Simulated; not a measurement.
All numbers below come from DFT PBE, scalar-relativistic, plane waves, PAW. Settings: cutoff 420 eV, Γ-centred meshes spaced at most about 0.3 Å⁻¹, and about 0.25 Å⁻¹ or finer for metals (2π included), Gaussian smearing. No spin polarisation.

Temperature and zero-point effects are left out.

Two relaxed structures of Ge₃Te₂S:

A.

```cif
data_structure
_symmetry_space_group_name_H-M 'P6/mmm'
_symmetry_Int_Tables_number 191
_cell_length_a 5.4089
_cell_length_b 5.4089
_cell_length_c 5.7624
_cell_angle_alpha 90.000
_cell_angle_beta 90.000
_cell_angle_gamma 120.000
_cell_volume 146.00
loop_
_atom_site_label
_atom_site_type_symbol
_atom_site_symmetry_multiplicity
_atom_site_Wyckoff_symbol
_atom_site_fract_x
_atom_site_fract_y
_atom_site_fract_z
_atom_site_occupancy
Ge1 Ge 2 c 0.33333 0.66667 0.00000 1
Ge2 Ge 1 b 0.00000 0.00000 0.50000 1
Te1 Te 2 d 0.33333 0.66667 0.50000 1
S1 S 1 a 0.00000 0.00000 0.00000 1
```

B.

```cif
data_structure
_symmetry_space_group_name_H-M 'R-3m:H'
_symmetry_Int_Tables_number 166
_cell_length_a 6.7647
_cell_length_b 6.7647
_cell_length_c 11.2285
_cell_angle_alpha 90.000
_cell_angle_beta 90.000
_cell_angle_gamma 120.000
_cell_volume 444.99
loop_
_atom_site_label
_atom_site_type_symbol
_atom_site_symmetry_multiplicity
_atom_site_Wyckoff_symbol
_atom_site_fract_x
_atom_site_fract_y
_atom_site_fract_z
_atom_site_occupancy
Ge1 Ge 9 d 0.16667 0.33333 0.83333 1
Te1 Te 6 c 0.33333 0.66667 0.02686 1
S1 S 3 a 0.00000 0.00000 0.00000 1
```

Question: Which would you expect to be lower, and how large is the difference?

Answer: B is lower, by 52 meV/atom. A has space group P6/mmm (No. 191), 24.3 Å³/atom and no gap on its mesh; B has space group R-3m (No. 166), 24.7 Å³/atom and no gap. Counting Ge or Te atoms around S (for each partner element, those within 1.25 times its shortest distance or 1.15 times the sum of covalent radii, where it is the nearest in units of that sum or under 1.3; the shortest distance is added where it is long for a bond), A has S 8 from 2.9 Å and B has S 6 from 2.7 Å. Even the lower one lies +0.22 eV/atom against the reference forms of the elements (uncorrected), so neither is stable at this level. In A, around Ge on a site of symmetry -6m2 lie 2 Te at 2.88 Å, 3 Ge at 3.12 Å and 3 S at 3.12 Å; around Te lie 2 Ge at 2.88 Å, 3 Te at 3.12 Å and 3 Ge at 3.12 Å; around S lie 2 Ge at 2.88 Å and 6 Ge at 3.12 Å; 1 more site not described. In B, Ge is surrounded by 2 S at 2.70 Å and 2 Te at 2.92 Å; Te has 3 Ge at 2.92 Å and 1 Te at 3.14 Å; S is surrounded by 6 Ge at 2.70 Å. Both come from invented guesses. The lowest form computed isn't among them: it has space group P-4m2 (No. 115), 26.1 Å³/atom and lies 92 meV/atom below the best shown.

Spin–orbit coupling, which can matter for Te, is left out. The zero gap of P6/mmm, R-3m may come from the functional, which often closes small gaps. Cells relaxed within their symmetry can be saddle points. Some types were kept out of the candidates beforehand, so the set may lack a known form.
